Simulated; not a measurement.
# From the elastic tensor of Be₂Re to moduli and sound speeds

The calculation used DFT PBE, scalar-relativistic, plane waves, PAW. Plane waves to 420 eV; Γ-centred k mesh 10×10×10; Fermi-Dirac smearing of 0.15 eV. No spin polarisation.

Space group Fd-3m (No. 227), cubic, a = 6.185 Å. Be is surrounded by 6 Be at 2.19 Å and 6 Re at 2.56 Å; Re is surrounded by 12 Be at 2.56 Å and 4 Re at 2.68 Å.

The structure comes from a generated guess, relaxed at this level; another structure or a mixture of phases may lie lower. In a metal, frequencies and elastic constants depend on the k mesh and the smearing, soft modes and shear constants most. Spin–orbit coupling is left out, which matters for heavy elements.

Relaxed-ion constants (GPa, on the Cartesian axes of the calculation):
C11 = 484.2, C12 = 119.5, C13 = 119.5, C22 = 484.2, C23 = 119.5, C33 = 484.2, C44 = 163.0, C55 = 163.0, C66 = 163.0 GPa; the others vanish.

Density 11.466 g/cm³; 6 atoms in 59.16 Å³.

With S = C⁻¹: B_V = (C11+C22+C33+2(C12+C13+C23))/9, G_V = (C11+C22+C33−C12−C13−C23+3(C44+C55+C66))/15, 1/B_R = S11+S22+S33+2(S12+S13+S23), 15/G_R = 4(S11+S22+S33−S12−S13−S23)+3(S44+S55+S66); Hill is their mean. Then v_l = √((B+4G/3)/ρ), v_t = √(G/ρ), v_m = [(2/v_t³+1/v_l³)/3]^(−1/3) and Θ = (ħ/k_B)·v_m·(6π²n/V)^(1/3) for n atoms in the volume V; E = 9BG/(3B+G), ν = (3B−2G)/(2(3B+G)) and A^U = 5G_V/G_R + B_V/B_R − 6.

```
Bulk modulus, Voigt / Reuss / Hill          : 241.1 / 241.1 / 241.1 GPa
Shear modulus, Voigt / Reuss / Hill         : 170.7 / 170.2 / 170.5 GPa
Young's modulus                             : 414 GPa
Poisson ratio                               : 0.214
Pugh ratio B/G                              : 1.41 (under 1.75, the rule of thumb for brittle)
Universal anisotropy index                  : 0.02
Longitudinal and transverse sound speeds    : 6391 and 3856 m/s
Debye temperature from the mean sound speed : 592 K
```

Timing: the PBE elastic-constant run behind this (6 atoms in its input) took 88 s of wall time on one thread of Arm Neoverse V2, with a peak memory of 0.5 GiB. The command was `dft run input.yaml --threads 1 --pin off --max-ram 2048MiB --backend cpu --events-out ev --progress --plain --runs-dir out`. The host was shared, so the time is rough. The program was a development build.
